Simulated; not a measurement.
HfRu2Cl, a cell with a point defect

```xyz
4
Lattice="6.6922 0.0013 0.0025 0.0006 3.3482 -0.0017 0.0013 -0.0017 3.3485" Properties=species:S:1:pos:R:3 pbc="T T T"
Ru    1.7321    1.5870    1.7238
Ru    4.9647    1.6888    1.6151
Hf    0.0296    0.0777    3.3267
Cl    3.3340    3.3169    0.0069
```

The numbers come from plane-wave PAW DFT: PBE, spin-orbit coupling, 420 eV, 3×5×5 (shifted by 0.5, 0, 0 steps) k points, fermi-dirac occupations (width 0.0806 eV). Nothing was relaxed.

The state carries no moments; the state need not be the lowest.

(1) What is the formation energy?

(2) Which atom feels the largest force, and which way?

(3) Is there a gap?

(4) How is the charge shared?

Origin: a cell with a point defect, so it need not be a known compound. Caveats: correlation that this level lacks may open a gap in such a compound; the k mesh is coarse if the cell is a metal; atoms or cell far from equilibrium; the SCF threshold is loose for a stress.

## Answers

(1) 0.31 eV an atom against the elements' usual phases (free molecules for gases, crystals otherwise, with no correction for O₂ or N₂), so at this geometry it isn't bound against them. Relaxing would lower it.

(2) The largest is on Ru2: 1.73 eV/Å, components (1.73, 0.04, -0.05). It makes 123° with the line to a nearest neighbour, Cl4 at 2.81 Å.

(3) It is a metal, with about 4.9 states/eV a cell as the mean within 0.25 eV of the Fermi level, mostly Ru d (80 %).

(4) Bader charges in e: Hf +1.48, Ru -0.46, Cl -0.55. In the mean Hf gives up most and Cl takes most.

Timing: the run behind this (4 atoms in its input) needed 88 s of wall time on 2 threads (processor not recorded). The program was a development build.
